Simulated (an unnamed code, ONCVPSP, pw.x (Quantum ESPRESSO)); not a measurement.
## From atom to crystal: ONCV potential for Ge

ONCVPSP 4.0.1.1 (patched build) input, shortened (lines: element, Z, core and valence counts, functional; n l f; lmax; l rc ep ncon nbas qcut; lloc lpopt rc5 dvloc0; l nproj debl; icmod fcfact rcfact), PBEsol, scalar-relativistic:

```
  Ge 32.00    6    2  -116133      upf
    1    0    2.00
    2    0    2.00
    2    1    6.00
    3    0    2.00
    3    1    6.00
    3    2   10.00
    4    0    2.00
    4    1    2.00
    2
    0    1.70    0.00    4    8    4.30
    1    2.40    0.00    4    8    4.20
    2    2.50    0.23    4    8    3.40
    4    5    1.40    6.00
    0    2    2.40
    1    1    2.70
    2    2    2.00
    3    2.75    1.65
```

Crystal test: diamond Ge in pw.x 7.5, no spin, 8³ k-points, Fermi–Dirac smearing 0.01 Ry, cutoffs 60/240 Ry. The reference is all-electron LAPW (unnamed code) with the same functional, mesh and smearing; V0 and B0 come from Birch–Murnaghan fits to the pressures at five volumes. Errors are pseudo minus all-electron; Δ is the rms difference of the E(V) curves that follow from these fits, minima aligned, over ±6 % about the mean V0. Mesh and smearing are coarse, so the numbers serve the comparison and aren't converged zero-temperature values; the lattice is a test structure that the element need not adopt.

All-electron: a0 = 5.678 Å (V0 = 22.88 Å³/atom), B0 = 65.5 GPa.

Task: How far does the potential miss the all-electron equation of state?

Result: mean pressure error (GPa): +0.53; a0 (Å): 5.692; a0 error (%): +0.25; B0 error (%): +4.1; Δ (meV/atom): 2.6. The largest radius (2.50 bohr) exceeds half the bond length (2.32 bohr), so the spheres overlap, which is one possible source of error among others.

```
V (Å³/atom)  P all-electron (GPa)  P pseudo (GPa)
     21.728                  3.83            4.62
     22.300                  1.79            2.44
     22.872                  0.03            0.56
     23.444                 -1.49           -1.09
     24.016                 -2.83           -2.54
```

Task: At the middle volume, how do free energy and pressure move when the wave cutoff is lowered (ecutrho kept at four times it)?

Result:

| cutoff (Ry) | shift of F (meV/atom) | shift of P (GPa) |
| --- | --- | --- |
| 27 | +8.9 | -0.01 |
| 36 | +3.8 | +0.01 |
| 48 | +2.2 | +0.05 |

The run at the middle volume (29 k-points, 7 iterations) took about 6.2 s on one core of a shared host (Intel(R) Xeon(R) 6975P-C, 192 threads, 378 GiB, load 60).
